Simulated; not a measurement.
Method: DFT PBE, scalar-relativistic, plane waves, PAW. Settings: cutoff 420 eV, Γ-centred meshes spaced at most about 0.3 Å⁻¹, and about 0.25 Å⁻¹ or finer for metals (2π included), Gaussian smearing. No spin polarisation.

All energies are static (0 K, no zero-point motion).

Problem. Order these relaxed structures of Al3Cu2 by energy, lowest first, with the energy over the lowest of them.
A.

```
Al Cu
1.0
     2.81985    0.00000    0.00000
     0.00000    2.81985    0.00000
     0.00000    0.00000    9.30255
Al Cu
3 2
Direct
  0.00000 0.00000 0.64054
  0.00000 0.00000 0.35946
  0.00000 0.00000 0.00000
  0.50000 0.50000 0.81586
  0.50000 0.50000 0.18414
```

B.

```
Al Cu
1.0
     4.14299    0.00000    0.00000
    -2.07150    3.58794    0.00000
     0.00000    0.00000    5.03997
Al Cu
3 2
Direct
  0.00000 0.00000 0.00000
  0.33333 0.66667 0.64872
  0.66667 0.33333 0.35128
  0.33333 0.66667 0.15967
  0.66667 0.33333 0.84033
```

C.

```
Al Cu
1.0
     2.82698    0.00000    0.00000
    -1.41349    2.44824    0.00000
     0.00000    0.00000   20.80325
Al Cu
6 4
Direct
  0.33333 0.66667 0.05565
  0.33333 0.66667 0.25000
  0.33333 0.66667 0.44435
  0.66667 0.33333 0.75000
  0.66667 0.33333 0.94435
  0.66667 0.33333 0.55565
  0.33333 0.66667 0.65329
  0.33333 0.66667 0.84671
  0.66667 0.33333 0.15329
  0.66667 0.33333 0.34671
```

D.

```
Al Cu
1.0
     4.65634    0.00000    0.00000
    -2.32817    4.03251    0.00000
     0.00000    0.00000    4.86427
Al Cu
3 2
Direct
  0.33333 0.66667 0.00000
  0.66667 0.33333 0.00000
  0.00000 0.00000 0.00000
  0.33333 0.66667 0.50000
  0.66667 0.33333 0.50000
```

E.

```
Al Cu
1.0
     2.79083    0.00000    0.00000
    -1.39541    2.41693    0.00000
     0.00000    0.00000   21.22915
Al Cu
6 4
Direct
  0.33333 0.66667 0.69188
  0.33333 0.66667 0.88593
  0.33333 0.66667 0.11407
  0.33333 0.66667 0.30812
  0.33333 0.66667 0.50000
  0.00000 0.00000 0.00000
  0.00000 0.00000 0.59566
  0.00000 0.00000 0.78739
  0.00000 0.00000 0.21261
  0.00000 0.00000 0.40434
```

Solution. B (0 meV/atom), A (39 meV/atom), E (77 meV/atom), C (104 meV/atom), D (603 meV/atom). Forms: B P-3m1; A P4/mmm; E P-6m2; C P6_3/mmc; D P6/mmm. Counting all near atoms (those within 1.25 times the shortest distance at each site; a plus sign parts nearer from farther groups; a slash parts the counts of unlike sites): B has Al 11/6+6, Cu 8+3; A has Al 9/12, Cu 12; E has Al 12, Cu 12; C has Al 12, Cu 12; D has Al 6/2+6, Cu 2+3. Origin: A, C, D and E, invented; B, reached from a Materials Project cell, among other starts. Shaken at random and relaxed again, B came back.

The k mesh leaves some 4 meV/atom of noise in the energy of each metallic cell. Cells without such a test can be saddle points. Some candidate types were left out of the draw beforehand, so a known form may be missing.
